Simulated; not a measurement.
Ca₃Zr₃N₂ (P-3m1)

All numbers below come from DFT PBE, scalar-relativistic, plane waves, PAW.

Plane waves to 420 eV, a k mesh through Γ of 12×12×2 on the computed 8-atom cell and Gaussian smearing (0.10 eV); no spin polarisation.

The structure is relaxed at this level of theory with its symmetry kept, and needn't be the ground state of this composition.

```cif
data_structure
_symmetry_space_group_name_H-M 'P-3m1'
_symmetry_Int_Tables_number 164
_cell_length_a 3.4532
_cell_length_b 3.4532
_cell_length_c 17.2991
_cell_angle_alpha 90.000
_cell_angle_beta 90.000
_cell_angle_gamma 120.000
_cell_volume 178.64
loop_
_atom_site_label
_atom_site_type_symbol
_atom_site_symmetry_multiplicity
_atom_site_Wyckoff_symbol
_atom_site_fract_x
_atom_site_fract_y
_atom_site_fract_z
_atom_site_occupancy
Ca1 Ca 2 d 0.66667 0.33333 0.30843 1
Ca2 Ca 1 b 0.00000 0.00000 0.50000 1
Zr1 Zr 1 a 0.00000 0.00000 0.00000 1
Zr2 Zr 2 d 0.33333 0.66667 0.13615 1
N1 N 2 d 0.33333 0.66667 0.92240 1
```

| Quantity | Value |
| --- | --- |
| Space group | P-3m1 (No. 164) |
| Volume per atom | 22.33 Å³ |
| Formation energy from the elements' standard states (uncorrected) | -0.700 eV/atom |
| Kohn–Sham band gap | none (metal) |
| Density of states at the Fermi level | 2.0 states/eV per cell |
| Bulk modulus | 57 GPa |
| Its pressure derivative | 4.4 |
| Bader charge by site (e) | Ca (2 in the cell) 0.70, Ca (1 in the cell) -0.18, Zr (1 in the cell) 1.62, Zr (2 in the cell) 0.50, N (2 in the cell) -1.91 |

The cell was found from a proposed guess, not taken from experiment.

Wall time of the runs with 8 atoms in the input, where recorded: PBE cell relaxation (2 runs), 19 s to 2.2 min each; PBE single point, 2.5 min. They ran on one thread of Intel Xeon at 2.7 GHz. Launch command: `dft run input.yaml --threads 1 --pin off --max-ram 2560MiB --backend cpu --events-out ev --progress --plain --runs-dir out`. This isn't a like-for-like benchmark. The hosts were shared, and the program was a development build.
